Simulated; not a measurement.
**Wurtzite alloy of ZnO and CdO (24 of 48 Zn sites exchanged), 96 atoms**

PAW, plane waves. PBEsol relaxation of cell lengths and atoms (angles held) at the single k point (¼, ¼, ¼) without its symmetry partners; single points on the relaxed atoms at the single k point (¼, ¼, ¼) without its symmetry partners, onto which points of the small cell's zone fold. Arrangement: random. No spin–orbit coupling unless named.

Relaxed structure:

```yaml
crystal:
  lattice:
    - [10.24012, 0.00000, 0.00000]
    - [0.00000, 11.80910, 0.00000]
    - [0.00000, 0.00000, 10.91474]
  atoms:
    - { symbol: Cd, position: [0.16251, 0.07912, 0.24901] }
    - { symbol: Cd, position: [0.16408, 0.07913, 0.74909] }
    - { symbol: Cd, position: [0.99229, 0.33443, 0.24242] }
    - { symbol: Cd, position: [0.99744, 0.33425, 0.75650] }
    - { symbol: Cd, position: [0.51290, 0.08216, 0.25251] }
    - { symbol: Cd, position: [0.50913, 0.08391, 0.74360] }
    - { symbol: Cd, position: [0.34115, 0.34226, 0.23790] }
    - { symbol: Cd, position: [0.16668, 0.58786, 0.74289] }
    - { symbol: Cd, position: [0.99526, 0.83058, 0.25680] }
    - { symbol: Cd, position: [0.99619, 0.82928, 0.73775] }
    - { symbol: Cd, position: [0.82829, 0.08492, 0.74816] }
    - { symbol: Cd, position: [0.66436, 0.34240, 0.75340] }
    - { symbol: Cd, position: [0.33525, 0.82610, 0.25026] }
    - { symbol: Cd, position: [0.66273, 0.82120, 0.74595] }
    - { symbol: Cd, position: [0.32999, 0.16069, 0.50728] }
    - { symbol: Cd, position: [0.33454, 0.17011, 0.98813] }
    - { symbol: Cd, position: [0.15874, 0.41644, 0.49619] }
    - { symbol: Cd, position: [0.99035, 0.66384, 0.00020] }
    - { symbol: Cd, position: [0.50784, 0.41464, 0.50087] }
    - { symbol: Cd, position: [0.33613, 0.67167, 0.49938] }
    - { symbol: Cd, position: [0.33429, 0.66641, 0.99636] }
    - { symbol: Cd, position: [0.67566, 0.66504, 0.49422] }
    - { symbol: Cd, position: [0.50333, 0.91447, 0.99615] }
    - { symbol: Cd, position: [0.83137, 0.92438, 0.00612] }
    - { symbol: Zn, position: [0.33431, 0.34325, 0.76174] }
    - { symbol: Zn, position: [0.16403, 0.58287, 0.25044] }
    - { symbol: Zn, position: [0.82839, 0.08583, 0.25296] }
    - { symbol: Zn, position: [0.67249, 0.33947, 0.24577] }
    - { symbol: Zn, position: [0.50875, 0.58318, 0.24148] }
    - { symbol: Zn, position: [0.50174, 0.58321, 0.75953] }
    - { symbol: Zn, position: [0.33484, 0.83433, 0.74634] }
    - { symbol: Zn, position: [0.83080, 0.58087, 0.24870] }
    - { symbol: Zn, position: [0.82864, 0.57662, 0.74806] }
    - { symbol: Zn, position: [0.66959, 0.82708, 0.25349] }
    - { symbol: Zn, position: [0.99104, 0.16160, 0.49514] }
    - { symbol: Zn, position: [0.99525, 0.16976, 0.00474] }
    - { symbol: Zn, position: [0.16512, 0.41780, 0.00155] }
    - { symbol: Zn, position: [0.99244, 0.66365, 0.49411] }
    - { symbol: Zn, position: [0.67622, 0.16895, 0.48843] }
    - { symbol: Zn, position: [0.67385, 0.17797, 0.00927] }
    - { symbol: Zn, position: [0.50645, 0.42090, 0.00067] }
    - { symbol: Zn, position: [0.16225, 0.91352, 0.50140] }
    - { symbol: Zn, position: [0.16290, 0.91861, 0.99376] }
    - { symbol: Zn, position: [0.83453, 0.41291, 0.49408] }
    - { symbol: Zn, position: [0.83054, 0.41640, 0.00181] }
    - { symbol: Zn, position: [0.67173, 0.65618, 0.00475] }
    - { symbol: Zn, position: [0.50392, 0.91815, 0.49869] }
    - { symbol: Zn, position: [0.82963, 0.92080, 0.49070] }
    - { symbol: O, position: [0.98410, 0.15807, 0.18420] }
    - { symbol: O, position: [0.99886, 0.16739, 0.67410] }
    - { symbol: O, position: [0.33707, 0.16425, 0.18903] }
    - { symbol: O, position: [0.33452, 0.18388, 0.71071] }
    - { symbol: O, position: [0.16333, 0.42853, 0.18285] }
    - { symbol: O, position: [0.17742, 0.41097, 0.69499] }
    - { symbol: O, position: [0.99674, 0.65379, 0.20007] }
    - { symbol: O, position: [0.98105, 0.65415, 0.67617] }
    - { symbol: O, position: [0.68221, 0.17975, 0.19018] }
    - { symbol: O, position: [0.66899, 0.17861, 0.66668] }
    - { symbol: O, position: [0.52106, 0.42553, 0.18227] }
    - { symbol: O, position: [0.48464, 0.42773, 0.69990] }
    - { symbol: O, position: [0.33503, 0.64766, 0.19781] }
    - { symbol: O, position: [0.35097, 0.67324, 0.70226] }
    - { symbol: O, position: [0.16527, 0.90807, 0.17308] }
    - { symbol: O, position: [0.17883, 0.90688, 0.68093] }
    - { symbol: O, position: [0.82060, 0.42772, 0.18139] }
    - { symbol: O, position: [0.83423, 0.42545, 0.67429] }
    - { symbol: O, position: [0.67261, 0.66725, 0.19050] }
    - { symbol: O, position: [0.66450, 0.64473, 0.69259] }
    - { symbol: O, position: [0.51539, 0.90615, 0.19462] }
    - { symbol: O, position: [0.49015, 0.91038, 0.68076] }
    - { symbol: O, position: [0.81890, 0.92389, 0.20637] }
    - { symbol: O, position: [0.82442, 0.91670, 0.67105] }
    - { symbol: O, position: [0.14943, 0.07373, 0.45065] }
    - { symbol: O, position: [0.14946, 0.08186, 0.95097] }
    - { symbol: O, position: [0.98577, 0.32104, 0.44289] }
    - { symbol: O, position: [0.99854, 0.33458, 0.96031] }
    - { symbol: O, position: [0.51531, 0.08013, 0.45421] }
    - { symbol: O, position: [0.52362, 0.09248, 0.94576] }
    - { symbol: O, position: [0.33350, 0.33085, 0.43596] }
    - { symbol: O, position: [0.33635, 0.35280, 0.94603] }
    - { symbol: O, position: [0.15488, 0.59371, 0.43294] }
    - { symbol: O, position: [0.16220, 0.57268, 0.94139] }
    - { symbol: O, position: [0.99565, 0.83149, 0.45935] }
    - { symbol: O, position: [0.00583, 0.83891, 0.93853] }
    - { symbol: O, position: [0.83259, 0.08110, 0.43522] }
    - { symbol: O, position: [0.83131, 0.10118, 0.94657] }
    - { symbol: O, position: [0.68131, 0.32805, 0.42784] }
    - { symbol: O, position: [0.66739, 0.33665, 0.95311] }
    - { symbol: O, position: [0.50231, 0.58422, 0.42081] }
    - { symbol: O, position: [0.51429, 0.57914, 0.94122] }
    - { symbol: O, position: [0.33324, 0.85238, 0.44822] }
    - { symbol: O, position: [0.32044, 0.84273, 0.92812] }
    - { symbol: O, position: [0.84616, 0.57103, 0.42923] }
    - { symbol: O, position: [0.82068, 0.57064, 0.93056] }
    - { symbol: O, position: [0.66623, 0.84293, 0.43664] }
    - { symbol: O, position: [0.67363, 0.81312, 0.94533] }
```

**Question.** What are the mean bond lengths by pair (pairs within 1.2 times the sum of covalent radii, less contacts 15 % beyond the pair's median; cation–cation pairs of compounds aside; long ionic contacts are cut short by that bound)?

**Answer.** Cd–O 2.181 ± 0.018 Å (standard deviation, 96 bonds); O–Zn 1.982 ± 0.020 Å (standard deviation, 96 bonds).

**Question.** What gap lies between the top filled and the lowest empty level in the single points?

**Answer.** r²SCAN 1.50 eV (5.5 s on NVIDIA GB200). Away from Γ this isn't the crystal's band gap.
